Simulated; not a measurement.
CsBr in the NiAs-type structure, relaxed with r2SCAN: 8 runs in a PAW code, each a construction of maximally localised Wannier functions. It is hexagonal, P6_3/mmc (No. 194); a = 5.036 Å, c = 8.879 Å in the conventional setting, 48.75 Å³ an atom. Around Cs lie 6 Br at 3.66 Å; around Br lie 6 Cs at 3.66 Å. Values at 0 K without nuclear motion; spin polarisation is off, and the phase may be a hypothetical one.

```yaml
crystal:
  lattice:
    - [5.03573, 0.00000, 0.00000]
    - [-2.51787, 4.36107, 0.00000]
    - [0.00000, 0.00000, 8.87862]
  atoms:
    - { symbol: Cs, position: [0.00000, 0.00000, 0.00000] }
    - { symbol: Cs, position: [0.00000, 0.00000, 0.50000] }
    - { symbol: Br, position: [0.33333, 0.66667, 0.25000] }
    - { symbol: Br, position: [0.66667, 0.33333, 0.75000] }
```

Windows count from the top of the filled bands; a dash means that no such window was set (without an outer window there is no disentanglement). Rows marked drawn have settings drawn at random (some not listed).

```
functional  SCF mesh  trial orbitals  functions   mesh  window (eV)  frozen (eV)  settings  Ω total (Å²)  Ω invariant (Å²)  largest spread (Å²)  least projectability  interpolation miss of the model's filled bands (eV, to the nearest computed level)
       PBE     6×6×2      Br s, Br p          8  6×6×2            –            –    chosen         12.68             11.07                 1.66                  0.96                                                                               0.003
       PBE     6×6×2      Br s, Br p          8  6×6×4            –            –    chosen         12.88             11.27                 1.68                  0.96                                                                               0.000
       PBE     6×6×2            Br p          6  6×6×2            –            –    chosen         12.42             12.40                 2.09                  0.98                                                                               0.003
    r2SCAN     6×6×2      Br s, Br p          8  6×6×2            –            –    chosen         12.40             10.75                 1.62                  0.96                                                                               0.002
    r2SCAN     6×6×2            Br p          6  6×6×2            –            –    chosen         12.13             12.11                 2.04                  0.98                                                                               0.002
     HSE06     6×6×2      Br s, Br p          8  6×6×2            –            –    chosen         12.41             10.78                 1.63                  0.96                                                                                   –
     HSE06     6×6×2            Br p          6  6×6×2            –            –    chosen         12.16             12.14                 2.05                  0.98                                                                                   –
       PBE     6×6×2      Br s, Br p          8  7×7×7            –            –     drawn         12.99             11.38                 1.70                  0.96                                                                               0.000
```

For Br s, Br p with PBE the spread goes 12.68 Å² (6×6×2), 12.88 Å² (6×6×4): finite differences on a coarse mesh understate it.

Spin-orbit coupling is left out.

Timing: 8 timed runs behind this (inputs of 4 atoms) took 11 s to 9 min of wall time each (median 15 s), on 4 threads of AMD EPYC (Zen 3). Launch command: `dft run input.yaml --threads 4 --pin off --max-ram 3686MiB --backend cpu --events-out ev --progress --plain --runs-dir out`. The hosts were shared, so the times are rough. The program was a development build.
